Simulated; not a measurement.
The cell is a 14-atom cell of C3N4 built on β-Si3N4 (relaxed group P6_3/m); cell and atoms were relaxed with r2SCAN. Space group P6_3/m (No. 176), hexagonal; conventional cell a = 6.415 Å, c = 2.411 Å, 6.14 Å³ an atom. C is surrounded by 4 N at 1.45–1.46 Å; N is surrounded by 3 C at 1.46 Å; N is surrounded by 3 C at 1.45 Å.

```
CELL_PARAMETERS angstrom
6.41528 0.00000 0.00000
-3.20764 5.55579 0.00000
0.00000 0.00000 2.41133
ATOMIC_POSITIONS crystal
C 0.22678 0.82157 0.75000
C 0.40520 0.22678 0.25000
C 0.82157 0.59480 0.25000
C 0.17843 0.40520 0.75000
C 0.59480 0.77322 0.75000
C 0.77322 0.17843 0.25000
N 0.33333 0.66667 0.75000
N 0.66667 0.33333 0.25000
N 0.96661 0.67000 0.75000
N 0.29661 0.96661 0.25000
N 0.67000 0.70339 0.25000
N 0.33000 0.29661 0.75000
N 0.03339 0.33000 0.25000
N 0.70339 0.03339 0.75000
```

4 runs of the program on this cell differ in the functional (and in the settings that go with it). Levels are in eV from each run's valence top; v1 is the last filled band, c1 the first empty one.

Run A, mean stress -6.3 GPa (compression positive):

| point | v4 | v3 | v2 | v1 | c1 | c2 |
| --- | --- | --- | --- | --- | --- | --- |
| Γ | -1.86 | -1.07 | -0.23 | 0.00 | 5.10 | 5.46 |
| M | -2.27 | -1.15 | -0.11 | -0.05 | 5.52 | 5.68 |
| K | -1.69 | -1.69 | -0.07 | -0.07 | 5.70 | 5.78 |
| A | -3.22 | -3.22 | -2.83 | -2.83 | 5.53 | 5.53 |
| L | -2.98 | -2.98 | -2.21 | -2.21 | 5.66 | 5.66 |
| H | -2.80 | -2.80 | -2.29 | -2.29 | 5.81 | 5.81 |

Run B, mean stress +6.1 GPa (compression positive):

| point | v4 | v3 | v2 | v1 | c1 | c2 |
| --- | --- | --- | --- | --- | --- | --- |
| Γ | -1.89 | -0.97 | -0.33 | 0.00 | 3.45 | 3.84 |
| M | -2.21 | -1.14 | -0.16 | -0.08 | 3.81 | 3.98 |
| K | -1.65 | -1.65 | -0.11 | -0.11 | 3.97 | 4.08 |
| A | -2.98 | -2.98 | -2.63 | -2.63 | 3.90 | 3.90 |
| L | -2.78 | -2.78 | -2.05 | -2.05 | 4.02 | 4.02 |
| H | -2.62 | -2.62 | -2.11 | -2.11 | 4.16 | 4.16 |

Run C, mean stress -6.3 GPa (compression positive):

| point | v4 | v3 | v2 | v1 | c1 | c2 |
| --- | --- | --- | --- | --- | --- | --- |
| Γ | -1.85 | -1.07 | -0.23 | 0.00 | 5.89 | 6.24 |
| M | -2.27 | -1.15 | -0.11 | -0.05 | 6.31 | 6.47 |
| K | -1.69 | -1.69 | -0.07 | -0.07 | 6.48 | 6.57 |
| A | -3.22 | -3.22 | -2.84 | -2.84 | 6.31 | 6.31 |
| L | -2.99 | -2.99 | -2.21 | -2.21 | 6.45 | 6.45 |
| H | -2.80 | -2.80 | -2.29 | -2.29 | 6.60 | 6.60 |

Run D, mean stress 0.0 GPa (compression positive):

| point | v4 | v3 | v2 | v1 | c1 | c2 |
| --- | --- | --- | --- | --- | --- | --- |
| Γ | -1.85 | -1.02 | -0.29 | 0.00 | 3.94 | 4.30 |
| M | -2.23 | -1.14 | -0.14 | -0.07 | 4.33 | 4.50 |
| K | -1.66 | -1.66 | -0.09 | -0.09 | 4.51 | 4.59 |
| A | -3.07 | -3.07 | -2.71 | -2.71 | 4.39 | 4.39 |
| L | -2.85 | -2.85 | -2.11 | -2.11 | 4.47 | 4.47 |
| H | -2.68 | -2.68 | -2.19 | -2.19 | 4.62 | 4.62 |

Q: Match the runs to PBE, r2SCAN, HSE06, PBE0.

A: A is HSE06, B is PBE, C is PBE0, D is r2SCAN. In order of the gap: PBE 3.25, r2SCAN 3.76, HSE06 4.87, PBE0 5.65 eV. The stress vanishes for r2SCAN, which relaxed the cell.

The cell comes from a prototype generator: it can be a known phase or a hypothetical one. Spin polarisation is off.

The stress of a hybrid is loosely converged in these runs.

The meshes of the hybrids are coarse, so their gaps aren't converged to the digits shown.

Wall time of the runs with 14 atoms in the input: r2SCAN single point, 7 s; PBE band structure, 8.3 s; r2SCAN relaxation, 14 s; PBE relaxation, 23 s; PBE0 single point, 1.7 min; HSE06 single point, 2.1 min. They ran on one NVIDIA H100 GPU, with 2 threads of AMD EPYC 7R13 (Zen 3). This isn't a like-for-like benchmark. The hosts were shared, so the times are rough. The program was a development build.
